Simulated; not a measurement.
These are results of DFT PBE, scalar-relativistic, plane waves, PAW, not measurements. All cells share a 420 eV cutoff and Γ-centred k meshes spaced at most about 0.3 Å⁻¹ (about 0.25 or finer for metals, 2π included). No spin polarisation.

These are static total energies at zero pressure.

Question: Order these relaxed structures of TeO4 by energy, lowest first, with the energy over the lowest of them.
A.

```xyz
10
Lattice="5.6191 0.0000 0.0000 0.0000 7.2671 0.0000 -1.4941 0.0000 5.0924" Properties=species:S:1:pos:R:3 pbc="T T T"
Te   -0.3735    0.7355    1.2731
Te   -1.1206    6.5316    3.8193
O     1.1825    0.4701    0.0602
O     3.6896    0.4701    2.4860
O     2.9426    6.7970    5.0323
O     0.4355    6.7970    2.6064
O     4.6839    2.4811    0.6887
O     0.1882    2.4811    1.8575
O    -0.5589    4.7860    4.4037
O     3.9369    4.7860    3.2350
```

B.

```xyz
5
Lattice="2.7665 -2.7316 0.0000 2.7665 2.7316 0.0000 -1.0126 0.0000 4.7748" Properties=species:S:1:pos:R:3 pbc="T T T"
Te    0.0000    0.0000    0.0000
O     0.1187    0.0000    2.0946
O     4.4016    0.0000    2.6802
O     1.3832   -1.3658    0.0000
O     1.3832    1.3658    0.0000
```

Answer: B (0 meV/atom), A (111 meV/atom). Forms: B C2/m; A P2/c. Counting O atoms around Te (those within 1.25 times the shortest such distance or 1.15 times the sum of covalent radii, 1.27 where that leaves under three): B has Te 6; A has Te 6. B holds O–O pairs (shortest 1.38 Å, as in superoxide); A holds Te–Te chains (shortest 3.03 Å). Both come from invented guesses.

No dispersion correction is applied, so the spacing and binding between layers, chains or molecules are poorly described (P2/c), and this can change margins and order among such cells. Spin–orbit coupling, which can matter for Te, is left out. Cells relaxed within their symmetry can be saddle points. Some structure types and database cells were kept out of the candidates from the start, so a known form may be missing.
